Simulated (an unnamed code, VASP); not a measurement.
**AlP: VASP beside the unnamed code**

The input INCAR:

```
PREC = Accurate
ENCUT = 520
EDIFF = 1E-6
ISMEAR = 0
SIGMA = 0.02
LREAL = False
LASPH = True
NELM = 100
ALGO = Fast
ISIF = 2
LWAVE = False
LCHARG = True
GGA = PS
LELF = True
LVHAR = True
NBANDS = 16
```

Contents of KPOINTS:

```
regular mesh
0
Gamma
  8 6 8
```

The input POSCAR:

```
AlP
1.0
    3.7873281516      0.0000000000      0.0000000000
    0.0000000000      5.3560908371      0.0000000000
    0.0000000000      0.0000000000      3.9270747404
Al P
2 2
Direct
    0.0000000000      0.0030798393      0.0000000000
    0.5000000000      0.5030798393      0.5000000000
    0.0000000000      0.2469201607      0.5000000000
    0.5000000000      0.7469201607      0.0000000000
```

Input for the unnamed code:

```yaml
crystal:
  lattice:
    - [3.7873281516, 0.0, 0.0]
    - [0.0, 5.3560908371, 0.0]
    - [0.0, 0.0, 3.9270747404]
  atoms:
    - { symbol: Al, position: [0.0, 0.0030798393, 0.0] }
    - { symbol: Al, position: [0.5, 0.5030798393, 0.5] }
    - { symbol: P, position: [0.0, 0.2469201607, 0.5] }
    - { symbol: P, position: [0.5, 0.7469201607, 0.0] }
basis:
  ecutwfc: 420
kpoints:
  mp_grid: { grid: [8, 6, 8] }
  band_path:
    path:
      - [[0.0, 0.0, 0.0], [0.0, 1.0, 0.0], [-0.25, 1.0, 0.0]]
      - [[-0.75, 0.0, 0.0], [0.0, 0.0, 0.0], [0.0, 0.0, 0.76878961]]
      - [[0.0, 1.0, 0.23121039], [0.0, 1.0, 0.0]]
      - [[0.0, 0.0, 0.0], [-0.5, 0.5, 0.0], [-0.5, 0.5, 0.5], [0.0, 0.5, 0.5], [0.0, 0.0, 0.0], [-0.5, 0.0, 0.5], [-0.5, 0.5, 0.5]]
    npoints: 10
hamiltonian:
  xc: pbesol
scf:
  occupations: { method: gaussian, width: 0.02 }
  n_extra_bands: 8
output:
  forces: true
  stress: true
  eigenvalues: true
  write_density: true
  write_potential: true
  elf: true
  volumetric_format: npy
```

Alike in both runs: task single point; functional PBEsol; k mesh 8 × 6 × 8; occupations gaussian, width 0.02 eV; no spin polarisation.

|  | VASP | unnamed code |
| --- | --- | --- |
| version | VASP 6.6.1 | unnamed code |
| potentials or method | VASP PAW PBE potentials, release 64 (Al, P) | scalar-relativistic, plane waves, PAW |
| plane-wave cutoff (eV) | 520 | 420 |
| valence electrons in the cell | 16 | 16 |

|  | VASP | unnamed code | unnamed code less VASP |
| --- | --- | --- | --- |
| gap on the k mesh at the Fermi level (eV) | 1.12 | 1.13 | +0.004 |
| least direct gap on the mesh (eV) | 1.12 | 1.13 | +0.004 |
| pressure (GPa) | 2.5 | 2.4 | -0.04 |
| largest component of the traceless stress (GPa) | 2.47 | 2.46 | -0.014 |

Caveats: the PAW data sets were made with another functional, which shifts forces and pressure a little (VASP). A k mesh can miss the band edges. Expect the measured gap to be larger: semilocal functionals such as PBEsol lack the derivative discontinuity.

How long it took:

|  | VASP | unnamed code |
| --- | --- | --- |
| wall time | not given | 7.3 s |
| run on | 1 core | 4 threads |
| processor | AMD EPYC 9R45 (Zen 5) | Intel Xeon at 2.7 GHz |
| launch command | `mpirun -np 1 vasp_std > vasp.out` | `dft run input.yaml --threads 4 --pin off --max-ram 8192MiB --backend cpu --events-out ev --progress --plain --runs-dir out` |

Each time is that of a single run on a host shared with other jobs, which can slow it. A run may also have computed things that aren't shown. The unnamed code was a development build. These times show the scale of the cost.
